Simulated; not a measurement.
**AgBi₂F₁₁, a cell with a point defect**

```yaml
crystal:
  lattice:
    - [5.13859, 0.00707, -0.00821]
    - [2.32180, 5.00713, 0.01270]
    - [0.15381, 2.29536, 8.51948]
  atoms:
    - { symbol: F, position: [0.33326, 0.24396, 0.22305] }
    - { symbol: F, position: [0.67734, 0.76157, 0.77268] }
    - { symbol: F, position: [0.13076, 0.77743, 0.29031] }
    - { symbol: F, position: [0.87185, 0.20555, 0.71793] }
    - { symbol: F, position: [0.66773, 0.76111, 0.13489] }
    - { symbol: F, position: [0.30617, 0.23677, 0.88382] }
    - { symbol: F, position: [0.77569, 0.23684, 0.37152] }
    - { symbol: Bi, position: [0.69768, 0.04180, 0.21906] }
    - { symbol: Bi, position: [0.29440, 0.97174, 0.77897] }
    - { symbol: F, position: [0.69434, 0.77284, 0.42770] }
    - { symbol: F, position: [0.32531, 0.22646, 0.56586] }
    - { symbol: F, position: [0.77353, 0.26539, 0.05138] }
    - { symbol: F, position: [0.19832, 0.74972, 0.95233] }
    - { symbol: Ag, position: [0.47397, 0.52758, 0.50194] }
```

The numbers come from plane-wave PAW DFT: PBE, no spin polarisation, 420 eV, 4×4×2 (shifted by 0, 0, 0.5 steps) k points, gaussian occupations (width 0.0894 eV). Nothing was relaxed.

- Stress: The pressure is 16.5 GPa (compression positive), so with the atoms held at these fractions the cell would first expand; the forces are large, so a full relaxation may end otherwise. The principal stresses 7.8, 15.2, 26.5 GPa differ, so its shape would change too.
- Electronic structure: Counting bands on this mesh leaves a gap of 0.14 eV, but it is narrow, so a finer mesh and a narrower smearing would have to settle it.
- Contacts: F–Bi at 1.73 Å: least valence density 1.50 e/Å³ and ELF 0.31 there. F–Ag at 2.06 Å: least valence density 0.58 e/Å³ and ELF 0.12 there. These are pseudo-fields; inside the PAW spheres they differ from the all-electron ones.
- Formation energy: -1.46 eV an atom against the elements' usual phases (free molecules for gases, crystals otherwise, with no correction for O₂ or N₂), so it is bound against them; other compounds may still compete. Relaxing would lower it.
- Forces: The largest is on Bi8: 10.72 eV/Å, components (7.06, -6.86, 4.24). It makes 154° with the line to a nearest neighbour, F1 at 1.73 Å, pointing away from it.

Origin: a cell with a point defect, so it need not be a known compound. Caveats: the k mesh is coarse if the cell is a metal; atoms or cell far from equilibrium; the gap is not wide against the smearing.

Run time: the run behind this (14 atoms in its input) needed 35 s of wall time on 2 threads (processor not recorded). The program was a development build.
